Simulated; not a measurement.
Level of theory: DFT PBE, scalar-relativistic, plane waves, PAW. All cells share a 420 eV cutoff and Γ-centred k meshes spaced about 0.3 Å⁻¹ or finer (0.25 for metals, 2π included). No spin polarisation.

Relaxed structures of W₅C, with energies over the first row. Coordination counts W atoms around C (those within 1.25 times the shortest such distance or 1.15 times the sum of covalent radii).

```csv
#,form,sites,V (Å³/atom),coordination,ΔE (meV/atom)
1,I4/mmm,"W 4e, 2a, 4e; C 2b",14.5,C 6,0
2,I4/m,"W 2a, 8h; C 2b",14.5,C 6,34
3,P-3m1,"W 2d, 1b, 2d; C 1a",14.6,C 6,85
```

A further structure, relaxed alike:

```cif
data_structure
_symmetry_space_group_name_H-M 'P-6m2'
_symmetry_Int_Tables_number 187
_cell_length_a 2.8350
_cell_length_b 2.8350
_cell_length_c 12.5828
_cell_angle_alpha 90.000
_cell_angle_beta 90.000
_cell_angle_gamma 120.000
_cell_volume 87.58
loop_
_atom_site_label
_atom_site_type_symbol
_atom_site_symmetry_multiplicity
_atom_site_Wyckoff_symbol
_atom_site_fract_x
_atom_site_fract_y
_atom_site_fract_z
_atom_site_occupancy
W1 W 2 i 0.66667 0.33333 0.11352 1
W2 W 2 g 0.00000 0.00000 0.69281 1
W3 W 1 d 0.33333 0.66667 0.50000 1
C1 C 1 a 0.00000 0.00000 0.00000 1
```

Task: Where does it fall in the ranking, and at what energy?

Result: It is the highest, 141 meV/atom above row 1, with space group P-6m2 (No. 187) and 14.6 Å³/atom. Counting W atoms around C, this cell and row 1 both have C 6. W on a site of symmetry 3m has 3 C at 2.17 Å and 10 W at 2.84–2.94 Å; around W on a second site of symmetry 3m lie 12 W at 2.84–2.94 Å; W on a site of symmetry -6m2 has 12 W at 2.84–2.93 Å; around C lie 6 W at 2.17 Å.

Even the lowest cell shown lies +0.16 eV/atom against the elements' standard structures at this level. These runs have no spin–orbit coupling, which can matter for W. Cells relaxed within their symmetry can be saddle points. Some structure types and database cells were kept out of the candidates from the start, so a known form may be missing.

Wall time of the runs, where recorded: PBE cell relaxation (4 runs, 6 atoms), 1.8 to 4.3 min each on one thread; PBE phonon run, 32 min on 3 threads. They ran on Arm Neoverse V2. Launch command of the longest: `dft run input.yaml --threads 3 --pin off --max-ram 7680MiB --backend cpu --events-out ev --progress --plain --runs-dir out`. The times give a sense of scale, and aren't a controlled comparison. The hosts were shared, so the times are rough. The program was a development build.
